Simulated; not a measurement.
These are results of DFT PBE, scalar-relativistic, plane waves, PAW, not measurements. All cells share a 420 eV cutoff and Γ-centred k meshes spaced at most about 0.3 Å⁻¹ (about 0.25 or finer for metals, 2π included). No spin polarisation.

Temperature and zero-point effects are left out.

Compare these two cells of Zr2ScF3, each relaxed at this level.

1. Space group P31m (No. 157), trigonal, a = 5.581 Å, c = 8.060 Å. Zr on a site of symmetry 3m is surrounded by 3 F at 2.38 Å, 3 Zr at 3.03 Å and 6 Sc at 3.23 Å; Zr on a site of symmetry m is surrounded by 3 F at 2.28–2.30 Å, 7 Zr at 3.03–3.32 Å and 2 Sc at 3.17 Å; Sc is surrounded by 3 F at 2.18 Å, 6 Zr at 3.17–3.23 Å and 3 Sc at 3.22 Å; F on its first site is surrounded by 2 Sc at 2.18 Å and 1 Zr at 2.38 Å; F on its second site is surrounded by 3 Zr at 2.28–2.30 Å.

2. Space group I4/mmm (No. 139), tetragonal, a = 3.116 Å, c = 20.590 Å. Around Zr lie 8 Zr at 3.05–3.12 Å and 4 F at 3.05 Å; around Sc lie 2 F at 1.99 Å, 4 F at 2.20 Å and 4 Sc at 3.12 Å; F on a site of symmetry 4/mmm has 4 Sc at 2.20 Å; F on a site of symmetry 4mm has 1 Sc at 1.99 Å, 8 F at 2.97–3.12 Å and 4 Zr at 3.05 Å.

Question: Which form is favoured at zero pressure, and by what margin per atom?

Answer: Cell 1 is lower, by 213 meV/atom. Cell 1 has space group P31m (No. 157), 18.1 Å³/atom and a gap of 0.28 eV on its mesh; cell 2 has space group I4/mmm (No. 139), 16.7 Å³/atom and no gap. Counting F atoms around Sc and Zr (those within 1.25 times the shortest such distance or 1.15 times the sum of covalent radii; a plus sign parts nearer from farther groups; the shortest distance is added where it is long for a bond), cell 1 has Zr 3, Sc 3 and cell 2 has Zr 4 from 3.0 Å, Sc 2+4. Both come from invented guesses.

Weakly bound directions are ill-defined at this level, which has no dispersion term (P31m), and this can change margins and order among such cells. Kohn–Sham gaps at this level usually fall short of measured ones. Cells relaxed within their symmetry can be saddle points.
